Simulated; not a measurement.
Which functional gives which lattice for GdCo2B2?

Starting cell:

```cif
data_structure
_symmetry_space_group_name_H-M 'I4/mmm'
_symmetry_Int_Tables_number 139
_cell_length_a 3.5581
_cell_length_b 3.5581
_cell_length_c 9.6199
_cell_angle_alpha 90.000
_cell_angle_beta 90.000
_cell_angle_gamma 90.000
_cell_volume 121.79
loop_
_atom_site_label
_atom_site_type_symbol
_atom_site_symmetry_multiplicity
_atom_site_Wyckoff_symbol
_atom_site_fract_x
_atom_site_fract_y
_atom_site_fract_z
_atom_site_occupancy
Gd1 Gd 2 a 0.00000 0.00000 0.00000 1
Co1 Co 4 d 0.00000 0.50000 0.25000 1
B1 B 4 e 0.00000 0.00000 0.34388 1
```

Plane waves and PAW, scalar-relativistic (no spin–orbit coupling), 10×10×10 k-mesh. Spin-polarised, started with antiparallel moments of up to 7.8 μB. In the setting of the table the starting cell (space group I4/mmm) has 5.428 × 5.428 × 5.428 Å, angles 141.7 / 141.7 / 55.2°. Each functional was followed to zero pressure with shape and atoms relaxed, then fitted over four more volumes within ±4 % of it.

**Question.** What cell, stiffness and gap does each give?

**Answer.** 
| functional | V0 (Å³/atom) | cell | B0 (GPa) | B′ from the pressures | gap on the mesh | largest moment in an atom's sphere (μB) | cutoff (eV) |
| --- | --- | --- | --- | --- | --- | --- | --- |
| r2SCAN +U (Gd: 4.0 eV) | 12.05 | 5.417 × 5.417 × 5.417 Å, angles 141.8 / 141.8 / 55.1° | 145 | 3.9 | zero (metallic on this mesh) | 7.12 | 500 |
| BLYP +U (Gd: 6.0 eV) | 12.76 | 5.539 × 5.539 × 5.539 Å, angles 142.0 / 142.0 / 54.8° | 126 | 4.1 | zero (metallic on this mesh) | 7.08 | 420 |
| BLYP + D3(BJ) +U (Gd: 6.0 eV) | 11.76 | 5.339 × 5.339 × 5.339 Å, angles 141.4 / 141.4 / 55.8° | 147 | 3.9 | zero (metallic on this mesh) | 7.04 | 420 |

The volumes span 8.5 %, from BLYP + D3(BJ) +U (Gd: 6.0 eV) to BLYP +U (Gd: 6.0 eV), and the stiffness falls as the cell grows. Pairwise dispersion terms leave out the screening by a metal's electrons, and so tend to pull metals in too far. Adding D3(BJ) to BLYP pulls the cell in by 7.8 %.

Caveats: filled bands differ between k-points; not tested for a lower state; state of the open shells carried from another run; the cell was built on a prototype listed for this compound, which may not be its ambient form.

Points behind the fit for BLYP + D3(BJ) +U (Gd: 6.0 eV):

```csv
V (Å³/atom),E − Emin (meV/atom),P (GPa)
11.300,8.90,6.39
11.536,2.07,3.00
11.771,0.00,-0.11
12.006,2.24,-2.89
12.242,8.39,-5.42
```

Time and hardware: 21 of the runs behind this (inputs of 5 atoms) took 6.2 to 69 s of wall time each (median 30 s), on 8 threads of Arm Neoverse V1. Of these: BLYP+U fixed-volume relaxation (6 runs), 17 to 39 s each; r2SCAN+U fixed-volume relaxation (6 runs), 53 to 69 s each. Launch command: `dft run input.yaml --threads 8 --pin off --max-ram 12288MiB --backend cpu --events-out ev --progress --plain --runs-dir out`. The times give a sense of scale, and aren't a controlled comparison. The hosts were shared, so the times are rough. The program was a development build.
